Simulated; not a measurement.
**YHo under compression: one row to predict**

The cell was found from a structure generator's guess, not taken from experiment.

These are results of DFT PBE, scalar-relativistic, plane waves, PAW, and for the lanthanide a 4f-in-core norm-conserving potential, in the program, not measurements. Cutoff 690 eV, Γ-centred 16×16×12 mesh (2-atom cell), Gaussian smearing of 0.10 eV, no spin polarisation.

```
CELL_PARAMETERS angstrom
3.54343 0.00000 0.00000
0.00000 3.54343 0.00000
0.00000 0.00000 5.00962
ATOMIC_POSITIONS crystal
Y 0.00000 0.00000 0.00000
Ho 0.50000 0.50000 0.50000
```

The cell was set to several volumes, with shape and atoms relaxed at each where symmetry leaves them free. Pressure is positive in compression, and energies count from the lowest row. No row has a gap on its mesh.

```
row  V (Å³/atom)  P (GPa)  ΔE (meV/atom)
  1       27.676     6.47           69.3
  2       28.620     4.53           37.1
  3       29.563        ?              ?
  4       30.507     1.33            3.7
  5       31.450     0.03            0.0
  6       32.394    -1.11            3.5
  7       33.337    -2.11           13.3
  8       34.595    -3.26           34.8
```

Task: Find B = −V·ΔP/ΔV from rows 4 and 6 and from rows 1 and 2, and from the two its slope B′ and its value B0 at zero pressure.

Result: Rows 4 and 6 give −(30.507 + 32.394)/2 × (-1.11 − (1.33))/(32.394 − 30.507) = 40.7 GPa at a mean pressure of 0.11 GPa. Rows 1 and 2 give −(27.676 + 28.620)/2 × (4.53 − (6.47))/(28.620 − 27.676) = 57.8 GPa at a mean pressure of 5.50 GPa. So B′ = (57.8 − 40.7)/(5.50 − (0.11)) = 3.17 and B0 = 40.7 − 3.17 × (0.11) = 40.4 GPa. A third-order Birch–Murnaghan fit to all the energies gives B0 = 40.8 GPa and B′ = 3.4.

Task: Estimate the pressure and energy of row 3.

Result: From row 5, V0 = 31.450 × (1 + (0.03)/40.4) = 31.473 Å³/atom. Murnaghan's form P = (B0/B′)·[(V0/V)^B′ − 1] gives (40.4/3.17) × [(31.473/29.563)^3.17 − 1] = 2.80 GPa; the computed pressure is 2.82 GPa, so the estimate is off by -0.02 GPa. The work of compression from row 4, with the mean of the two pressures, gives ΔE = 3.7 + (2.80 + 1.33)/2 × (30.507 − 29.563)/160.2 × 1000 = 15.9 meV/atom (1 eV/Å³ = 160.2 GPa); the computed value is 15.7 meV/atom.

All volumes keep the k mesh of the relaxed cell. Symmetry constrained the relaxation, so the result can be a saddle point.

The lanthanide is trivalent by construction, without f bands, f moments or other valences.

Wall times with 2 atoms in the input, where recorded: PBE fixed-volume relaxation (7 runs), 2.1 to 2.6 min each; PBE cell relaxation, 6 min. They ran on one thread of Intel Xeon at 2.5 GHz (Skylake/Cascade Lake). Launch command: `dft run input.yaml --threads 1 --pin off --max-ram 2560MiB --backend cpu --events-out ev --progress --plain --runs-dir out`. The times give a sense of scale, and aren't a controlled comparison. The hosts were shared with other jobs. The program was a development build.
